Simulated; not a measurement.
Computed with DFT PBE, scalar-relativistic, plane waves, PAW. Settings: cutoff 420 eV, Γ-centred meshes spaced at most about 0.3 Å⁻¹ (2π included), Gaussian smearing. No spin polarisation in the final relaxations.

All energies are static (0 K, no zero-point motion).

Two relaxed structures of Sc3GaN4:

A.

Space group P-43m (No. 215). a = 4.809 Å, b = 4.809 Å, c = 4.809 Å, α = 90.00°, β = 90.00°, γ = 90.00°
```tsv
atom	site	symmetry	x	y	z
Sc	3c	-42.m	0.5000	0.0000	0.5000
Ga	1a	-43m	0.0000	0.0000	0.0000
N	4e	.3m	0.7569	0.2431	0.2431
```

B.

Space group P4/mmm (No. 123). a = 3.164 Å, b = 3.164 Å, c = 8.897 Å, α = 90.00°, β = 90.00°, γ = 90.00°
```tsv
atom	site	symmetry	x	y	z
Sc	2h	4mm	0.5000	0.5000	0.2435
Sc	1b	4/mmm	0.0000	0.0000	0.5000
Ga	1a	4/mmm	0.0000	0.0000	0.0000
N	2g	4mm	0.0000	0.0000	0.2452
N	1d	4/mmm	0.5000	0.5000	0.5000
N	1c	4/mmm	0.5000	0.5000	0.0000
```

Question: Which would you expect to be lower, and how large is the difference?

Answer: B is lower, by 131 meV/atom. A has Sc and Ga ordered on zinc blende sites, space group P-43m (No. 215), 13.9 Å³/atom and a gap of 1.94 eV on its mesh; B has Sc and Ga ordered on rock salt sites, space group P4/mmm (No. 123), 11.1 Å³/atom and a gap of 0.28 eV. Counting N atoms around Ga and Sc (those within 1.25 times the shortest such distance or 1.15 times the sum of covalent radii), A has Sc 4, Ga 4 and B has Sc 6, Ga 6. The denser one is the lower, and pressure would at first widen the difference. In A, Sc has 4 N at 2.10 Å; Ga is surrounded by 4 N at 2.02 Å; N is surrounded by 1 Ga at 2.02 Å and 3 Sc at 2.10 Å. In B, Sc on a site of symmetry 4mm has 6 N at 2.17–2.28 Å and 4 Ga at 3.11 Å; Ga has 6 N at 2.18–2.24 Å and 8 Sc at 3.11 Å; around N on a site of symmetry 4mm lie 1 Ga at 2.18 Å and 5 Sc at 2.24–2.27 Å; 3 more sites not described. Both come from invented guesses.

Kohn–Sham gaps at this level usually fall short of measured ones. Cells relaxed within their symmetry can be saddle points.

Run times: of two of the runs behind this (PBE cell relaxation; inputs of 8 atoms), the shorter took 26 s of wall time and the longer 30 s, on one thread of Intel Xeon Platinum 8488C (Sapphire Rapids). Launch command: `dft run input.yaml --threads 1 --pin off --max-ram 2560MiB --backend cpu --events-out ev --progress --plain --runs-dir out`. The hosts were shared, so the times are rough. The program was a development build.
